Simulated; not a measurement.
**A sheet of W2N under strain**

A free-standing layer, 3 atoms in a cell of 2.764 × 2.764 Å at 120° (M2X type), 2.92 Å between its outer nuclei, built from a prototype, its stability not tested in these runs. The program: PBE+D3(BJ), PAW, 420 eV, 18×18×1 mesh. It is strained by x per cent equally along both axes, atoms relaxed; y is the tensile stress along x per length. The small cell can't ripple, as a free sheet would under compression.

```
x (%) y (N/m) vacuum level over E_F (eV)
 -4.0   -19.99                        5.39
 -2.0    -8.59                        5.36
  0.0     0.00                        5.31
  2.0     5.85                        5.23
  4.0    10.12                        5.13
  7.0        ?                           ?
```

Problem. Fit y = c1 x + c2 x² to the other rows, give the stiffness, and predict the missing row.

Solution. Least squares on the rows shown. y = 3.7330 x − 0.31044 x². The stiffness C11 + C12 is 100 c1 = 373 N/m. With a term in x³ added, the coefficient of x becomes 3.559, 5 % less, which shows how far this figure hangs on the form. At x = 7.0 the fit asked for gives 10.92 N/m. The run gave 14.83 N/m, so the fit is 3.91 N/m too low, 11 % of the span of the series, against an rms of 0.22 N/m on the fitted rows. The row lies outside the fitted range. With a term in x³ added, a fit to the same known rows predicts 14.09 N/m, so most of the miss is curvature that the known rows already hold. The parabola turns at x = 6.0, between the two outer rows, which can neither show nor exclude a turn there.

In the withheld run the vacuum level lies 5.06 eV over E_F. The cell has an odd number of electrons and ran without spin polarisation, so a magnetic or disproportionated state may lie lower. Spin–orbit coupling is left out, which can shift energies with elements as heavy as these.

Wall-clock times with 3 atoms in the input, where recorded: PBE+D3(BJ) relaxation (5 runs), 39 to 47 s each; PBE+D3(BJ) cell relaxation, 57 s. They ran on one thread (processor not recorded). Each time covers all that its run computed. The program was a development build.
